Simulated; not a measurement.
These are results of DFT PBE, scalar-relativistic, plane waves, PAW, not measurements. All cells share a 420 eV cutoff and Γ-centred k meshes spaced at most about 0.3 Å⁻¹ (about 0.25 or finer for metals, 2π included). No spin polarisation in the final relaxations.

All energies are static (0 K, no zero-point motion).

Two relaxed structures of MgCd₃Te₄:

A.

```xyz
8
Lattice="4.3221 0.0000 0.0000 -2.1611 3.7431 0.0000 0.0000 0.0000 14.1096" Properties=species:S:1:pos:R:3 pbc="T T T"
Mg    0.0000    0.0000    7.0548
Cd    0.0000    0.0000    3.5766
Cd    0.0000    0.0000   10.5330
Cd    0.0000    0.0000    0.0000
Te    0.0000    2.4954    1.7901
Te    0.0000    2.4954    8.7379
Te    2.1611    1.2477    5.3717
Te    2.1611    1.2477   12.3195
```

B.

```xyz
8
Lattice="4.6696 0.0000 0.0000 0.0000 4.6696 0.0000 0.0000 0.0000 13.1342" Properties=species:S:1:pos:R:3 pbc="T T T"
Mg    0.0000    0.0000    0.0000
Cd    2.3348    2.3348    3.2509
Cd    0.0000    0.0000    6.5671
Cd    2.3348    2.3348    9.8833
Te    2.3348    0.0000    1.5855
Te    0.0000    2.3348    4.9093
Te    2.3348    0.0000    8.2249
Te    0.0000    2.3348   11.5487
```

**Question.** Which is lower in energy, and by how much?

**Answer.** B is lower, by 169 meV/atom. A has Mg and Cd ordered on nickel arsenide sites, space group P-3m1 (No. 164), 28.5 Å³/atom and no gap on its mesh; B has Mg and Cd ordered on zinc blende sites, space group P-4m2 (No. 115), 35.8 Å³/atom and a gap of 0.96 eV. Counting Te atoms around Cd and Mg (those within 1.25 times the shortest such distance or 1.15 times the sum of covalent radii), A has Mg 6, Cd 6 and B has Mg 4, Cd 4. The lower one is the more open, so pressure narrows the difference. Both come from invented guesses.

Spin–orbit coupling, which can matter for Te, is left out. Kohn–Sham gaps at this level usually fall short of measured ones. The missing spin–orbit coupling can work the other way here. With atoms moved at random, P-4m2 came back. Other cells relaxed within their symmetry can be saddle points.

The preference for B, by 169 meV/atom, fits the directional, partly covalent bonding of CdTe, in which cation s and p states combine with Te 5p in tetrahedral coordination. A packs the atoms more densely, but its six cation-Te contacts are longer and individually weaker, and its face-sharing octahedra bring cations close together along the stacking axis. Mg, being more electropositive, tolerates octahedral sites more readily, so the Cd majority probably sets the preference.

The gap of 0.96 eV in B is consistent with a Te 5p valence band edge and a conduction band edge of largely Cd 5s character, pushed up somewhat by Mg. In A, the higher coordination and shorter cation-cation contacts probably broaden the bands until they overlap.

The result supports tetrahedral over nickel arsenide-type coordination for these two ordered arrangements, in line with the zinc blende alloys known between CdTe and MgTe. It doesn't show that B's cation order would survive against disorder or separation into the binary tellurides.

Run times: of two of the runs behind this (PBE cell relaxation; inputs of 8 atoms), the shorter took 2.3 min of wall time and the longer 4.8 min, on one thread of Intel Xeon Platinum 8375C (Ice Lake). Launch command: `dft run input.yaml --threads 1 --pin off --max-ram 2560MiB --backend cpu --events-out ev --progress --plain --runs-dir out`. The hosts were shared, and the program was a development build.
